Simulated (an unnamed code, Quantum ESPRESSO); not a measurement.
# Ballistic transmission: C4 chain between two Mo chains, part 3 of 4

Aim: the zero-bias transmission with pwcond for this junction: C4 chain between two Mo chains.

Quantum ESPRESSO 7.5; plane-wave DFT, PBE, GBRV ultrasoft pseudopotentials; cross-check by the unnamed code with PAW datasets.

So far. Step 3 (Transmission with pwcond.x): The run is unpolarised; a magnetic state was not tried, may lie lower and would change T. Step 3 (Transmission with pwcond.x): At no point does T exceed the number of channels. That doesn't clear the run: at some energies its lead has fewer channels than the second code's.

**4. Transmission with pwcond.x, with nz1 = 3**

Level of this step: transmission by pwcond, lead and junction from one cell; plane-wave DFT, PBE, GBRV ultrasoft pseudopotentials (Quantum ESPRESSO).

How much does a setting matter? One run is repeated with a change.

cond.w.in reads:

```
&inputcond
  outdir = './out'
  prefixt = 'scf'
  tran_file = 'cond.w.dat'
  bdl = 0.6000000000
  bds = 4.8679733333
  ikind = 1
  ewind = 4.0
  epsproj = 1e-05
  nz1 = 3
  energy0 = 2.0
  denergy = -0.1
/
1
  0.00000000 0.00000000 1.00000000
41
```

Launch:

```sh
$ OMP_NUM_THREADS=1 mpirun -n 4 pwcond.x -in cond.w.in > cond.w.out
```

Log:

```text
[banner, memory and clock lines left out]
Program PWCOND v.7.5 starts
[citation notice left out]

[...]
./out/scf.save/

[...]
negative rho (up, down):  1.484E-02 0.000E+00
     Reading collected, re-writing distributed wavefunctions

===== INPUT FILE containing all the regions =====

     GEOMETRY:

     lattice parameter (alat)  =      14.1729  a.u.
     the volume                =   13858.8943 (a.u.)^3
     the cross section         =     200.8724 (a.u.)^2
     l of the unit cell        =       4.8680 (alat)
     number of atoms/cell      =           18
     number of atomic types    =            2

     crystal axes: (cart. coord. in units of alat)
               a(1) = (  1.0000  0.0000  0.0000 )
               a(2) = (  0.0000  1.0000  0.0000 )
               a(3) = (  0.0000  0.0000  4.8680 )

   Cartesian axes

     site n.     atom                  positions (alat units)
          1        Mo     tau(  1)=(  0.5000  0.5000  4.8680  )
          2        Mo     tau(  2)=(  0.5000  0.5000  0.3000  )
          3        Mo     tau(  3)=(  0.5000  0.5000  0.6000  )
          4        Mo     tau(  4)=(  0.5000  0.5000  0.9000  )
          5        Mo     tau(  5)=(  0.5000  0.5000  1.2000  )
          6        Mo     tau(  6)=(  0.5000  0.5000  1.5000  )
          7        Mo     tau(  7)=(  0.5000  0.5000  1.8000  )
          8        C      tau(  8)=(  0.5000  0.5000  2.0307  )
          9        C      tau(  9)=(  0.5000  0.5000  2.1947  )
         10        C      tau( 10)=(  0.5000  0.5000  2.3733  )
         11        C      tau( 11)=(  0.5000  0.5000  2.5373  )
         12        Mo     tau( 12)=(  0.5000  0.5000  2.7680  )
         13        Mo     tau( 13)=(  0.5000  0.5000  3.0680  )
         14        Mo     tau( 14)=(  0.5000  0.5000  3.3680  )
         15        Mo     tau( 15)=(  0.5000  0.5000  3.6680  )
         16        Mo     tau( 16)=(  0.5000  0.5000  3.9680  )
         17        Mo     tau( 17)=(  0.5000  0.5000  4.2680  )
         18        Mo     tau( 18)=(  0.5000  0.5000  4.5680  )

     nr1s                      =           54
     nr2s                      =           54
     nr3s                      =          270
     nr1sx                     =           54
     nr2sx                     =           54
     nr3sx                     =          270
     nr1                       =           60
     nr2                       =           60
     nr3                       =          288
     nr1x                      =           60
     nr2x                      =           60
     nr3x                      =          288

 _______________________________
  Radii of nonlocal spheres:

     type       ibeta     ang. mom.          radius (alat units)
       Mo         1         0                    0.1578
       Mo         2         0                    0.1578
       Mo         3         1                    0.1578
       Mo         4         1                    0.1578
       Mo         5         2                    0.1578
       Mo         6         2                    0.1578
       C          1         0                    0.0930
       C          2         0                    0.0930
       C          3         1                    0.0930
       C          4         1                    0.0930
----- General information -----

--- T calc. with identical leads (ikind=1) ---

     nrx                       =           54
     nry                       =           54
     nz1                       =            3

     energy0               =         2.0E+00
     denergy               =        -1.0E-01
     nenergy               =         41
     ecut2d                =         3.4E+01
     ewind                 =         4.0E+00
     epsproj               =         1.0E-05

     number of k_|| points=    1
                       cryst. coord.
        k(    1) = (   0.0000000   0.0000000), wk =   1.0000000
----- Information about left/right lead -----

     nocros                   =           18
     noins                    =           18
     norb                     =           54
     norbf                    =          266
     nrz                      =           33

      iorb      type   ibeta   ang. mom.   m       position (alat)
        1        1       1        0        1   taunew(   1)=(  0.5000  0.5000  0.0000)
        2        1       2        0        1   taunew(   2)=(  0.5000  0.5000  0.0000)
[...]
54        1       6        2        5   taunew(  54)=(  0.5000  0.5000  0.6000)
    k slab    z(k)  z(k+1)     crossing(iorb=1,norb)
    1   0.0000 0.0182 0.0182   111111111111111111000000000000000000000000000000000000
    2   0.0182 0.0364 0.0182   111111111111111111000000000000000000000000000000000000
[...]
33   0.5818 0.6000 0.0182   000000000000000000000000000000000000111111111111111111
----- Information about scattering region -----

     noins                    =          230
     norb                     =          266
     norbf                    =          266
     nrz                      =          237

      iorb      type   ibeta   ang. mom.   m       position (alat)
        1        1       1        0        1   taunew(   1)=(  0.5000  0.5000  0.0000)
        2        1       2        0        1   taunew(   2)=(  0.5000  0.5000  0.0000)
[...]
266        1       6        2        5   taunew( 266)=(  0.5000  0.5000  4.2680)
 ngper, shell number =          545          70
 ngper, n2d =          545         222
---  E-Ef =    2.0000000  k =    0.0000000   0.0000000
---  ie =          1  ik =          1
 Nchannels of the left tip =            4
 Right moving states:
   k1(2pi/a)   k2(2pi/a)   E-Ef (eV)
  -0.1697524  -0.0000882   2.0000000
  -0.1697524  -0.0000882   2.0000000
  -0.2299557   0.0000043   2.0000000
  -0.4541516  -0.0000666   2.0000000
 Left moving states:
   k1(2pi/a)   k2(2pi/a)   E-Ef (eV)
   0.1697524  -0.0000882   2.0000000
   0.1697524  -0.0000882   2.0000000
   0.2299557   0.0000043   2.0000000
   0.4541516  -0.0000666   2.0000000

 to transmit
 Band j to band i transmissions and reflections:
    j         i     |T_ij|^2    |R_ij|^2

    1 -->     1     0.97442     0.01204
    1 -->     2     0.00000     0.01355
    1 -->     3     0.00000     0.00000
    1 -->     4     0.00000     0.00000
   Total T_j, R_j =    0.97442  0.02559

    2 -->     1     0.00000     0.01355
    2 -->     2     0.97442     0.01204
    2 -->     3     0.00000     0.00000
    2 -->     4     0.00000     0.00000
   Total T_j, R_j =    0.97442  0.02559

    3 -->     1     0.00000     0.00000
    3 -->     2     0.00000     0.00000
[...]
4 -->     1     0.00000     0.00000
    4 -->     2     0.00000     0.00000
    4 -->     3     0.00008     0.00400
    4 -->     4     0.00084     0.99508
   Total T_j, R_j =    0.00092  0.99908

E-Ef(ev), T(x2 spins) =    2.0000000   3.9004926
---  E-Ef =    1.9000000  k =    0.0000000   0.0000000
---  ie =          2  ik =          1
 Nchannels of the left tip =            4
 Right moving states:
   k1(2pi/a)   k2(2pi/a)   E-Ef (eV)
  -0.1895318  -0.0000826   1.9000000
  -0.1895318  -0.0000826   1.9000000
  -0.2434282   0.0000043   1.9000000
  -0.4600493  -0.0000668   1.9000000
 Left moving states:
   k1(2pi/a)   k2(2pi/a)   E-Ef (eV)
   0.1895318  -0.0000826   1.9000000
   0.1895318  -0.0000826   1.9000000
   0.2434282   0.0000043   1.9000000
   0.4600493  -0.0000668   1.9000000

 to transmit
 Band j to band i transmissions and reflections:
    j         i     |T_ij|^2    |R_ij|^2

    1 -->     1     0.96676     0.01534
    1 -->     2     0.00000     0.01790
    1 -->     3     0.00000     0.00000
    1 -->     4     0.00000     0.00000
   Total T_j, R_j =    0.96676  0.03324

    2 -->     1     0.00000     0.01790
    2 -->     2     0.96676     0.01534
    2 -->     3     0.00000     0.00000
    2 -->     4     0.00000     0.00000
   Total T_j, R_j =    0.96676  0.03324

    3 -->     1     0.00000     0.00000
    3 -->     2     0.00000     0.00000
    3 -->     3     0.00034     0.99756
    3 -->     4     0.00009     0.00201
   Total T_j, R_j =    0.00043  0.99957

    4 -->     1     0.00000     0.00000
    4 -->     2     0.00000     0.00000
    4 -->     3     0.00009     0.00201
    4 -->     4     0.00085     0.99705
   Total T_j, R_j =    0.00094  0.99906

E-Ef(ev), T(x2 spins) =    1.9000000   3.8697999
---  E-Ef =    1.8000000  k =    0.0000000   0.0000000
---  ie =          3  ik =          1
 Nchannels of the left tip =            4
 Right moving states:
   k1(2pi/a)   k2(2pi/a)   E-Ef (eV)
  -0.2069241  -0.0000781   1.8000000
  -0.2069241  -0.0000781   1.8000000
  -0.2567726   0.0000042   1.8000000
  -0.4659606  -0.0000670   1.8000000
 Left moving states:
   k1(2pi/a)   k2(2pi/a)   E-Ef (eV)
   0.2069241  -0.0000781   1.8000000
   0.2069241  -0.0000781   1.8000000
   0.2567726   0.0000042   1.8000000
   0.4659606  -0.0000670   1.8000000

 to transmit
 Band j to band i transmissions and reflections:
    j         i     |T_ij|^2    |R_ij|^2

    1 -->     1     0.96139     0.01811
    1 -->     2     0.00000     0.02051
    1 -->     3     0.00000     0.00000
    1 -->     4     0.00000     0.00000
   Total T_j, R_j =    0.96139  0.03861

    2 -->     1     0.00000     0.02051
    2 -->     2     0.96139     0.01811
    2 -->     3     0.00000     0.00000
    2 -->     4     0.00000     0.00000
   Total T_j, R_j =    0.96139  0.03861

    3 -->     1     0.00000     0.00000
    3 -->     2     0.00000     0.00000
    3 -->     3     0.00027     0.99902
    3 -->     4     0.00011     0.00060
   Total T_j, R_j =    0.00038  0.99962

    4 -->     1     0.00000     0.00000
    4 -->     2     0.00000     0.00000
    4 -->     3     0.00011     0.00060
    4 -->     4     0.00086     0.99844
   Total T_j, R_j =    0.00096  0.99904

E-Ef(ev), T(x2 spins) =    1.8000000   3.8482323
[... further energies and points left out ...]
---  E-Ef =   -1.8000000  k =    0.0000000   0.0000000
---  ie =         39  ik =          1
 Nchannels of the left tip =            3
 Right moving states:
   k1(2pi/a)   k2(2pi/a)   E-Ef (eV)
   0.3307417  -0.0000542  -1.8000000
   0.3802448  -0.0000438  -1.8000000
   0.3802448  -0.0000438  -1.8000000
 Left moving states:
   k1(2pi/a)   k2(2pi/a)   E-Ef (eV)
  -0.3307417  -0.0000542  -1.8000000
  -0.3802448  -0.0000438  -1.8000000
  -0.3802448  -0.0000438  -1.8000000

 to transmit
 Band j to band i transmissions and reflections:
    j         i     |T_ij|^2    |R_ij|^2

    1 -->     1     0.00098     0.99902
    1 -->     2     0.00000     0.00000
    1 -->     3     0.00000     0.00000
   Total T_j, R_j =    0.00098  0.99902

    2 -->     1     0.00000     0.00000
    2 -->     2     0.83154     0.03830
    2 -->     3     0.00000     0.13016
   Total T_j, R_j =    0.83154  0.16846

    3 -->     1     0.00000     0.00000
    3 -->     2     0.00000     0.13016
    3 -->     3     0.83154     0.03830
   Total T_j, R_j =    0.83154  0.16846

E-Ef(ev), T(x2 spins) =   -1.8000000   3.3281355
---  E-Ef =   -1.9000000  k =    0.0000000   0.0000000
---  ie =         40  ik =          1
 Nchannels of the left tip =            3
 Right moving states:
   k1(2pi/a)   k2(2pi/a)   E-Ef (eV)
   0.3231468  -0.0000551  -1.9000000
   0.3671190  -0.0000435  -1.9000000
   0.3671190  -0.0000435  -1.9000000
 Left moving states:
   k1(2pi/a)   k2(2pi/a)   E-Ef (eV)
  -0.3231468  -0.0000551  -1.9000000
  -0.3671190  -0.0000435  -1.9000000
  -0.3671190  -0.0000435  -1.9000000

 to transmit
 Band j to band i transmissions and reflections:
    j         i     |T_ij|^2    |R_ij|^2

    1 -->     1     0.00095     0.99905
    1 -->     2     0.00000     0.00000
    1 -->     3     0.00000     0.00000
   Total T_j, R_j =    0.00095  0.99905

    2 -->     1     0.00000     0.00000
    2 -->     2     0.81679     0.04485
    2 -->     3     0.00000     0.13836
   Total T_j, R_j =    0.81679  0.18321

    3 -->     1     0.00000     0.00000
    3 -->     2     0.00000     0.13836
    3 -->     3     0.81679     0.04485
   Total T_j, R_j =    0.81679  0.18321

E-Ef(ev), T(x2 spins) =   -1.9000000   3.2690663
---  E-Ef =   -2.0000000  k =    0.0000000   0.0000000
---  ie =         41  ik =          1
 Nchannels of the left tip =            3
 Right moving states:
   k1(2pi/a)   k2(2pi/a)   E-Ef (eV)
   0.3154918  -0.0000558  -2.0000000
   0.3536150  -0.0000433  -2.0000000
   0.3536150  -0.0000433  -2.0000000
 Left moving states:
   k1(2pi/a)   k2(2pi/a)   E-Ef (eV)
  -0.3154918  -0.0000558  -2.0000000
  -0.3536150  -0.0000433  -2.0000000
  -0.3536150  -0.0000433  -2.0000000

 to transmit
 Band j to band i transmissions and reflections:
    j         i     |T_ij|^2    |R_ij|^2

    1 -->     1     0.00092     0.99908
    1 -->     2     0.00000     0.00000
    1 -->     3     0.00000     0.00000
   Total T_j, R_j =    0.00092  0.99908

    2 -->     1     0.00000     0.00000
    2 -->     2     0.79689     0.05390
    2 -->     3     0.00000     0.14921
   Total T_j, R_j =    0.79689  0.20311

    3 -->     1     0.00000     0.00000
    3 -->     2     0.00000     0.14921
    3 -->     3     0.79689     0.05390
   Total T_j, R_j =    0.79689  0.20311

E-Ef(ev), T(x2 spins) =   -2.0000000   3.1893996
   T_tot     2.00000      0.39005E+01
   T_tot     1.90000      0.38698E+01
   T_tot     1.80000      0.38482E+01
   T_tot     1.70000      0.38308E+01
   T_tot     1.60000      0.38154E+01
   T_tot     1.50000      0.38014E+01
   T_tot     1.40000      0.37886E+01
   T_tot     1.30000      0.37774E+01
   T_tot     1.20000      0.37656E+01
   T_tot     1.10000      0.37570E+01
   T_tot     1.00000      0.37487E+01
   T_tot     0.90000      0.37409E+01
   T_tot     0.80000      0.37334E+01
   T_tot     0.70000      0.37263E+01
   T_tot     0.60000      0.37194E+01
   T_tot     0.50000      0.37128E+01
   T_tot     0.40000      0.37041E+01
   T_tot     0.30000      0.37005E+01
   T_tot     0.20000      0.36945E+01
   T_tot     0.10000      0.36880E+01
   T_tot    -0.00000      0.36824E+01
   T_tot    -0.10000      0.36707E+01
   T_tot    -0.20000      0.36586E+01
   T_tot    -0.30000      0.36436E+01
   T_tot    -0.40000      0.36265E+01
   T_tot    -0.50000      0.36100E+01
   T_tot    -0.60000      0.36030E+01
   T_tot    -0.70000      0.36512E+01
   T_tot    -0.80000      0.26331E+01
   T_tot    -0.90000      0.33280E+01
   T_tot    -1.00000      0.33594E+01
   T_tot    -1.10000      0.33651E+01
   T_tot    -1.20000      0.33696E+01
   T_tot    -1.30000      0.33765E+01
   T_tot    -1.40000      0.33844E+01
   T_tot    -1.50000      0.33887E+01
   T_tot    -1.60000      0.33845E+01
   T_tot    -1.70000      0.33658E+01
   T_tot    -1.80000      0.33281E+01
   T_tot    -1.90000      0.32691E+01
   T_tot    -2.00000      0.31894E+01

[...]
```

Hardware: 4 MPI ranks of Arm Neoverse V2, shared host.

The changed values were drawn from a wide range, not chosen for quality; the comparison shows what they did here together.

Beside the run it was changed from:

```tsv
quantity	this run	unchanged run	difference
transmission at the Fermi level, one spin	1.841	1.841	6.0e-4
lead channels at the Fermi level, one spin	6	6	0
```

Over all energies T moves by up to 0.029, at -0.8 eV.

The physical values in this table stay within 0.05 %.

(Part 3 of 4 ends here.)

[Logs are printed without paths, hosts, clocks, repeated set-up lines and the standing remarks that a program may print on its own settings, such as how far it seeks lower states.]

[Hosts, paths, dates, database ids (printed as entryN), source tags and the programs' standing remarks are cut or masked in the printed files.]

[Maps of the electrostatic potential energy from the unnamed code leave out the sawtooth potential of an applied field or a dipole correction, so their vacuum need not be flat; planar profiles and work functions include it.]
